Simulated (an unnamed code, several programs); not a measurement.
Energy against volume for LaScN₂ as one 4-atom ordering (P4/mmm) on the rocksalt lattice, at fixed shape and fractional coordinates, computed by several methods (PBE and r2SCAN, where shown, with plane waves in the unnamed code); the cell shown is that of r2SCAN. With free coordinates or axes held, a curve is too stiff, and on another method's shape its minimum isn't the method's own volume. It is tetragonal, P4/mmm (No. 123); a = 3.528 Å, c = 4.953 Å in the conventional setting, 15.41 Å³ an atom. Around Sc lie 6 N at 2.48–2.49 Å; around N lie 2 Sc at 2.48 Å and 4 La at 2.49 Å; around La lie 6 N at 2.48–2.49 Å; around N lie 2 La at 2.48 Å and 4 Sc at 2.49 Å. Simulation only: spin-unpolarised, and no claim that this is the phase found in nature. Energies count from each curve's lowest point; fits are third-order Birch-Murnaghan.

```
Sc N La
1.0
     3.52802    0.00000    0.00000
     0.00000    3.52802    0.00000
     0.00000    0.00000    4.95312
Sc N La
1 2 1
Direct
  0.00000 0.00000 0.00000
  0.00000 0.00000 0.50000
  0.50000 0.50000 0.00000
  0.50000 0.50000 0.50000
```

Question: r2SCAN, on the shape of its own relaxed cell, gives
```tsv
V (Å³/atom)	E (meV/atom)
14.488	28.41
14.950	6.73
15.413	0.00
15.875	6.36
16.338	23.98
```
What equilibrium volume and bulk modulus follow?

Answer: V₀ = 15.41 Å³ an atom and B₀ = 150 GPa.

light PBE (260 eV and a coarse mesh), on the shape of the cell shown:
```
V (Å³/atom)  E (meV/atom)
     14.180         52.62
     14.796          6.67
     15.413          0.00
     16.029          7.97
     16.646         38.16
     17.262         70.51
```
The points scatter about the fit by more than 0.3 meV an atom, since at so low a cutoff the number of plane waves jumps with the volume, so no fit is quoted.

PBE, on the shape of its own relaxed cell:
```csv
V (Å³/atom),E (meV/atom)
14.558,26.60
15.023,6.24
15.487,0.00
15.952,5.80
16.417,22.30
```
V₀ = 15.48 Å³ an atom and B₀ = 140 GPa.

Wall times with 4 atoms in the input, where recorded: PBE single point (11 runs), 0.54 to 1.5 s each; r2SCAN single point (5 runs), 3.6 to 4.6 s each. They ran on 2 threads of Arm Neoverse V2. Launch command: `dft run input.yaml --threads 2 --pin off --max-ram 2764MiB --backend cpu --events-out ev --progress --plain --runs-dir out`. The times give a sense of scale, and aren't a controlled comparison. The hosts were shared, so the times are rough. The unnamed code was a development build.
